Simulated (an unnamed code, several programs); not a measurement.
Ba2CaTeO6, elpasolite, relaxed with r2SCAN in the unnamed code (plane waves, PAW): space group Fm-3m (No. 225), cubic; a = 8.409 Å in the conventional setting, 14.87 Å³ an atom. Around Ba lie 12 O at 2.98 Å; around Ca lie 6 O at 2.27 Å; around Te lie 6 O at 1.93 Å; around O lie 1 Te at 1.93 Å and 1 Ca at 2.27 Å and 4 Ba at 2.98 Å. The cell was then scaled with its shape and fractional coordinates held, which makes it stiffer than a relaxed compression. (Calculated; spin-unpolarised; the phase may be known or hypothetical.)

| V (Å³/atom) | E (meV/atom) |
| --- | --- |
| 13.975 | 25.37 |
| 14.421 | 5.99 |
| 14.867 | 0.00 |
| 15.759 | 20.10 |

**Question.** Pass a cubic E = c₀ + c₁u + c₂u² + c₃u³, with u = V − 14.756 Å³, through these points.

**Answer.** c₀ = 0.35, c₁ = -6.415, c₂ = 29.839, c₃ = -3.7996 (meV and Å³).

**Question.** Where is the minimum, and what bulk modulus follows?

**Answer.** dE/du = 0 at u = +0.110, so V₀ = 14.87 Å³. B = V₀ d²E/dV² = 14.87 × (2c₂ + 6c₃u) = 14.87 × 57.175 = 850 meV/Å³, and 1 meV/Å³ is 0.16022 GPa: 136 GPa. A third-order Birch-Murnaghan fit to all five points gives 14.87 Å³ and 135 GPa.

**Question.** Predict the energy and the pressure at the withheld volume, 15.313 Å³.

**Answer.** With u = +0.557: E ≈ 5.38 meV and P = −dE/dV ≈ -3.73 GPa. The run gives 5.28 meV and, from its stress, -3.71 GPa.

Cost: 5 of the runs behind this (r2SCAN single point; inputs of 10 atoms) took 5.1 to 5.9 s of wall time each (median 5.6 s), on 2 threads of Arm Neoverse V1. Launch command: `dft run input.yaml --threads 2 --pin off --max-ram 3686MiB --backend cpu --events-out ev --progress --plain --runs-dir out`. The hosts were shared with other jobs. The unnamed code was a development build.
